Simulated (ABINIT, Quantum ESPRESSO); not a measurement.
Given: the input of a run of Quantum ESPRESSO 7.5 on TePd. Atoms were shifted at random by some hundredths of an Å from the given cell, which wasn't relaxed again for these runs. The cell comes from a database or a generator and needn't be the stable form of this composition.

pw.in

```
&CONTROL
  calculation = 'scf'
  prefix = 'pwscf'
  outdir = './tmp'
  pseudo_dir = './pseudo'
  tprnfor = .true.
  tstress = .true.
  disk_io = 'nowf'
/
&SYSTEM
  ibrav = 0
  nat = 2
  ntyp = 2
  ecutwfc = 60
  ecutrho = 440
  nbnd = 19
  occupations = 'smearing'
  smearing = 'fd'
  degauss = 0.00367493
/
&ELECTRONS
  conv_thr = 4d-10
  electron_maxstep = 120
  mixing_beta = 0.5
/
ATOMIC_SPECIES
Pd   106.4200 Pd_ONCV_PBE-1.0.oncvpsp.upf
Te   127.6000 Te_pbe_v1.uspp.F.UPF
CELL_PARAMETERS angstrom
   4.0347723400    0.0000000000    0.0000000000
  -2.0173861700    3.4942153400    0.0000000000
   0.0000000000    0.0000000000    3.9377379000
ATOMIC_POSITIONS crystal
Pd     0.0083410000    0.0032350000   -0.0134340000
Te     0.6516290000    0.3294690000    0.5053500000
K_POINTS automatic
8 8 7 0 0 0
```

Potentials or basis: SSSP 1.3 efficiency PBE.

Run with:

```console
$ OMP_NUM_THREADS=1 pw.x -in pw.in > pw.out
```

Question: Set up the same calculation for ABINIT 10.8.3 (patched build). Potentials or basis there: JTH PAW PBE v2.0, cutoff 599 eV.

Answer: As run (cutoffs and basis follow the program's own potentials, and thresholds, step limits or extra output files can differ):

File run.abi:

```
# Pseudopotentials
pp_dirpath "./"
pseudos "Pd.GGA_PBE-JTH.xml, Te.GGA_PBE-JTH.xml"

# Structure
acell 4.03477234 4.0347723357 3.9377379 Angstrom
rprim
     1.0000000000     0.0000000000     0.0000000000
    -0.5000000005     0.8660254035     0.0000000000
     0.0000000000     0.0000000000     1.0000000000
ntypat 2
znucl 46 52
natom 2
typat 1 2
xred
     0.0083410000     0.0032350000    -0.0134340000
     0.6516290000     0.3294690000     0.5053500000
chkprim 0
chksymtnons 0
tolsym 1.0e-6

# Plane-wave basis
ecut 22.0
pawecutdg 44.0
pawxcdev 0

# k points
kptopt 1
ngkpt 8 8 7
nshiftk 1
shiftk 0.0 0.0 0.0

# Exchange and correlation
ixc 11

# Bands and occupations
nband 16
occopt 3
tsmear 0.00183747

# SCF cycle
nstep 100
tolvrs 1.0e-9

# Output
iomode 3
prtwf 0
prtden 0
prteig 0
prtebands 0
```

Potentials or basis: JTH PAW PBE v2.0.

Launch:

```bash
$ abinit run.abi > log 2>&1
```

Both were run:

|  | Quantum ESPRESSO | ABINIT |
| --- | --- | --- |
| Pressure | -10.8 GPa | -10.7 GPa |
| Largest force | 0.110 eV/Å | 0.111 eV/Å |
| Energy over the undisturbed cell | -3.1 meV/atom | -3.2 meV/atom |

The undisturbed cell isn't at this level's minimum, so the move can lower the energy.

The cell lies far from this level's equilibrium.

Pressure is positive in compression.

Wall times with 2 atoms in the input: PBE single point in Quantum ESPRESSO, 3.4 min, on one thread of Arm Neoverse V1. Each time covers all that its run computed. The hosts were shared with other jobs, which can slow a run.
